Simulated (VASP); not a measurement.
# CdS: training a force field on the fly

CdS, P6_3mc (no. 186), 32 atoms in the cell. PBE, machine-learned force field trained on the fly; PAW potentials Cd, S (PBE set).

## Input

INCAR.step1:
```
SYSTEM = CdS
PREC = Normal
ENCUT = 310
EDIFF = 1E-5
LREAL = Auto
ALGO = Fast
NELMIN = 4
NELM = 100
ISYM = 0
ISMEAR = 0
SIGMA = 0.05
LWAVE = .False.
LCHARG = .False.
IBRION = 0
ISIF = 2
TEBEG = 1050
POTIM = 2.0
RANDOM_SEED = 812712 0 0
MDALGO = 1
ANDERSEN_PROB = 0.1
NSW = 80
ML_LMLFF = .True.
ML_MODE = train
ML_CTIFOR = 1E-6
ML_ICRITERIA = 0
ML_NMDINT = 1
```

INCAR.step2:
```
SYSTEM = CdS
PREC = Normal
ENCUT = 310
EDIFF = 1E-5
LREAL = Auto
ALGO = Fast
NELMIN = 4
NELM = 100
ISYM = 0
ISMEAR = 0
SIGMA = 0.05
LWAVE = .False.
LCHARG = .False.
IBRION = 0
ISIF = 2
TEBEG = 630
POTIM = 2.0
RANDOM_SEED = 934142 0 0
MDALGO = 3
LANGEVIN_GAMMA = 10 10
NSW = 1500
TEEND = 1312
ML_LMLFF = .True.
ML_MODE = train
ML_CTIFOR = 0.02
```

INCAR.step3:
```
SYSTEM = CdS
PREC = Normal
ENCUT = 310
EDIFF = 1E-5
LREAL = Auto
ALGO = Fast
NELMIN = 4
NELM = 100
ISYM = 0
ISMEAR = 0
SIGMA = 0.05
LWAVE = .False.
LCHARG = .False.
ML_LMLFF = .True.
ML_MODE = refit
```

INCAR.step4:
```
SYSTEM = CdS
PREC = Normal
ENCUT = 310
ISYM = 0
ISMEAR = 0
SIGMA = 0.05
LWAVE = .False.
LCHARG = .False.
ML_LMLFF = .True.
ML_MODE = run
NWRITE = 2
IBRION = -1
NSW = 0
```

INCAR.step5:
```
SYSTEM = CdS
PREC = Normal
ENCUT = 310
EDIFF = 1E-5
LREAL = Auto
ALGO = Fast
NELMIN = 4
NELM = 100
ISYM = 0
ISMEAR = 0
SIGMA = 0.05
LWAVE = .False.
LCHARG = .False.
```

INCAR.step6:
```
SYSTEM = CdS
PREC = Normal
ENCUT = 310
ISYM = 0
ISMEAR = 0
SIGMA = 0.05
LWAVE = .False.
LCHARG = .False.
ML_LMLFF = .True.
ML_MODE = run
NWRITE = 0
IBRION = 2
NSW = 300
EDIFFG = -2E-4
ISIF = 2
```

INCAR.step9, as INCAR.step6 but for:
```
- IBRION = 2
- NSW = 300
- EDIFFG = -2E-4
+ IBRION = 6
+ NFREE = 2
+ POTIM = 0.01
+ NSW = 1
+ PHON_LMC = .True.
+ PHON_NSTRUCT = -1
```

KPOINTS:
```
k-points
0
Gamma
  1 1 1
```

POSCAR.step1:
```
CdS
1.0
    8.3000000000      0.0000000000      0.0000000000
   -4.1500000000      7.1880108514      0.0000000000
    0.0000000000      0.0000000000     13.4740000000
Cd S
16 16
Direct
    0.3342409400      0.1555345900      0.2500663000
    0.3381235000      0.1792183700      0.7456152700
    0.3398860600      0.6668205000      0.2518163400
    0.3343567600      0.6682760300      0.7562871300
    0.8397510900      0.1715217300      0.2525495100
    0.8370921200      0.1683006700      0.7470228900
    0.8230969600      0.6623721400      0.2469245800
    0.8287270000      0.6707845600      0.7498104000
    0.1563470300      0.3268391400      0.0013644900
    0.1600023800      0.3308688100      0.4980617200
    0.1585028700      0.8400418900     -0.0028016400
    0.1641528000      0.8357292400      0.5039870100
    0.6667660800      0.3313186500      0.0079593800
    0.6592619800      0.3227009300      0.5008487200
    0.6726475200      0.8353723900      0.0017770700
    0.6705167600      0.8353380600      0.4993428100
    0.3217480900      0.1626490900      0.4341908500
    0.3344523500      0.1509018400      0.9385746200
    0.3426115700      0.6761862300      0.4354681700
    0.3364788400      0.6711388300      0.9374242300
    0.8338278500      0.1675369000      0.4348046600
    0.8290637900      0.1655422300      0.9318236200
    0.8353145800      0.6770069300      0.4400818300
    0.8248664600      0.6663952200      0.9432237200
    0.1711289600      0.3365843000      0.1773727600
    0.1683707600      0.3344597800      0.6888332700
    0.1651070200      0.8321435000      0.1904702800
    0.1688823100      0.8286107000      0.6940836300
    0.6613781600      0.3227515500      0.1864270200
    0.6724157900      0.3307577300      0.6887812400
    0.6597512200      0.8296628400      0.1870203300
    0.6824119500      0.8462738000      0.6890630700
```

Commands (each step's output is kept before the next begins):
```
cat potpaw_PBE.64/Cd/POTCAR potpaw_PBE.64/S/POTCAR > POTCAR
cp INCAR.step1 INCAR
cp POSCAR.step1 POSCAR
mpirun -np 8 vasp_gam > vasp.out
cp ML_ABN ../ML_AB
cp CONTCAR POSCAR
cp ../ML_AB ML_AB
cp INCAR.step2 INCAR
mpirun -np 8 vasp_gam > vasp.out
cp ML_ABN ../ML_AB
cp CONTCAR POSCAR
cp ../ML_AB ML_AB
cp INCAR.step3 INCAR
mpirun -np 8 vasp_gam > vasp.out
cp ML_FFN ../ML_FF
cp ../ML_FF ML_FF
rm ML_AB
cp INCAR.step4 INCAR
mpirun -np 8 vasp_gam > vasp.out
cp INCAR.step5 INCAR
mpirun -np 8 vasp_gam > vasp.out
cp INCAR.step6 INCAR
cp POSCAR.step1 POSCAR
mpirun -np 8 vasp_gam > vasp.out
cp CONTCAR ../POSCAR.min
cp CONTCAR POSCAR
cp INCAR.step5 INCAR
mpirun -np 8 vasp_gam > vasp.out
cp INCAR.step4 INCAR
mpirun -np 8 vasp_gam > vasp.out
cp INCAR.step9 INCAR
mpirun -np 8 vasp_gam > vasp.out
cp DYNMATFULL ../DYNMATFULL
```

## Result

- Force error of the fit (eV/Å): 0.045
- Energy error of the fit (eV/atom): 0.0012
- DFT steps: 229

The training runs are MD at 630 to 1312 K, 3.2 ps in all.

Between the last frame of the training run and the structure relaxed on the force field, the force field gives 6.642 eV and DFT 6.794 eV.

So the force field is off by 0.15 eV there.

ML_LOGFILE.step1:
```
# STATUS This line describes the overall status of each step.
# STATUS
# STATUS nstep ..... MD time step or input structure counter
# STATUS state ..... One-word description of step action
# STATUS             - "accurate"  (1) : Errors are low, force field is used
# STATUS             - "threshold" (2) : Errors exceeded threshold, structure is sampled from ab initio
# STATUS             - "learning"  (3) : Stored configurations are used for training force field
# STATUS             - "critical"  (4) : Errors are high, ab initio sampling and learning is enforced
# STATUS             - "predict"   (5) : Force field is used in prediction mode only, no error checking
# STATUS             - "predfast"  (6) : Prediction mode only, no error checking, no error estimates
# STATUS             - "interval"  (7) : Errors exceeded threshold, but too close to last sampling (ML_NMDINT)
# STATUS is ........ Integer representation of above one-word description (integer in parenthesis)
# STATUS doabin .... Perform ab initio calculation (T/F)
# STATUS iff ....... Force field available (T/F, False after startup hints to possible convergence problems)
[... 34 lines left out ...]
BEEF                   77   2.86886221E-06   9.56221588E-03   4.23303009E-03   1.00000000E-06   1.06761835E-01   6.26273943E-02
BEEF                   78   2.87388253E-06   9.61938806E-03   4.22628138E-03   1.00000000E-06   1.08300455E-01   6.29960734E-02
BEEF                   79   2.83766194E-06   9.63271524E-03   4.21150652E-03   1.00000000E-06   1.06602378E-01   6.21975193E-02
BEEF                   80   2.88583435E-06   9.85095410E-03   4.32280793E-03   1.00000000E-06   1.08306776E-01   6.35457749E-02
ERR                    77   2.54049382E-04   2.04660790E-02   2.57101874E-01
ERR                    78   2.60845946E-04   2.07016280E-02   2.32715452E-01
ERR                    79   2.76956995E-04   2.06353874E-02   2.50769869E-01
ERR                    80   2.97981890E-04   2.10805887E-02   2.50491477E-01
```

ML_LOGFILE.step2:
```
# STATUS This line describes the overall status of each step.
# STATUS
# STATUS nstep ..... MD time step or input structure counter
# STATUS state ..... One-word description of step action
# STATUS             - "accurate"  (1) : Errors are low, force field is used
# STATUS             - "threshold" (2) : Errors exceeded threshold, structure is sampled from ab initio
# STATUS             - "learning"  (3) : Stored configurations are used for training force field
# STATUS             - "critical"  (4) : Errors are high, ab initio sampling and learning is enforced
# STATUS             - "predict"   (5) : Force field is used in prediction mode only, no error checking
# STATUS             - "predfast"  (6) : Prediction mode only, no error checking, no error estimates
# STATUS             - "interval"  (7) : Errors exceeded threshold, but too close to last sampling (ML_NMDINT)
# STATUS is ........ Integer representation of above one-word description (integer in parenthesis)
# STATUS doabin .... Perform ab initio calculation (T/F)
# STATUS iff ....... Force field available (T/F, False after startup hints to possible convergence problems)
[... 34 lines left out ...]
BEEF                 1497   2.50801691E-05   4.78028647E-02   2.14532872E-02   4.56660392E-02   5.16417189E-01   3.65358681E-01
BEEF                 1498   2.52032450E-05   4.94247955E-02   2.15494007E-02   4.56660392E-02   5.25089971E-01   3.73084663E-01
BEEF                 1499   2.53570874E-05   5.07778146E-02   2.17199139E-02   4.56660392E-02   5.36643323E-01   3.82845187E-01
BEEF                 1500   2.55243095E-05   5.19238462E-02   2.19512255E-02   4.56660392E-02   5.52059569E-01   3.95135738E-01
ERR                  1407   1.30587667E-03   4.64470925E-02   8.30346659E-01
ERR                  1428   1.31753769E-03   4.70294430E-02   8.42725397E-01
ERR                  1447   1.31914113E-03   4.72069315E-02   8.44001103E-01
ERR                  1497   1.37498102E-03   4.80275914E-02   8.57004238E-01
```

ML_LOGFILE.step3:
```
# STATUS This line describes the overall status of each step.
# STATUS
# STATUS nstep ..... MD time step or input structure counter
# STATUS state ..... One-word description of step action
# STATUS             - "accurate"  (1) : Errors are low, force field is used
# STATUS             - "threshold" (2) : Errors exceeded threshold, structure is sampled from ab initio
# STATUS             - "learning"  (3) : Stored configurations are used for training force field
# STATUS             - "critical"  (4) : Errors are high, ab initio sampling and learning is enforced
# STATUS             - "predict"   (5) : Force field is used in prediction mode only, no error checking
# STATUS             - "predfast"  (6) : Prediction mode only, no error checking, no error estimates
# STATUS             - "interval"  (7) : Errors exceeded threshold, but too close to last sampling (ML_NMDINT)
# STATUS is ........ Integer representation of above one-word description (integer in parenthesis)
# STATUS doabin .... Perform ab initio calculation (T/F)
# STATUS iff ....... Force field available (T/F, False after startup hints to possible convergence problems)
[... 19 lines left out ...]
# BEEF bee_max_stress ... Bayesian error estimate of stresses (max) (kB)
# BEEF bee_ave_stress ... Bayesian error estimate of stresses (average) (kB)
# BEEF              nstep       bee_energy    bee_max_force    bee_ave_force        threshold   bee_max_stress   bee_ave_stress
# BEEF                  2                3                4                5                6                7                8
# SPRSC This line shows the results of sparsification regarding the number
# SPRSC of reference structures and local reference configurations.
# SPRSC
STATUS                  0  learning  3      T      F         0         0
STATUS                  1  accurate  1      F      T         1         1
SPRSC                   0       229       229 Cd       973       973 S        954       954
ERR                     0   1.18806509E-03   4.49189960E-02   7.50334383E-01
```

VASP 6.6.1 took 826 s on 8 cores (AMD EPYC 7R13 (Zen 3)), a shared host.
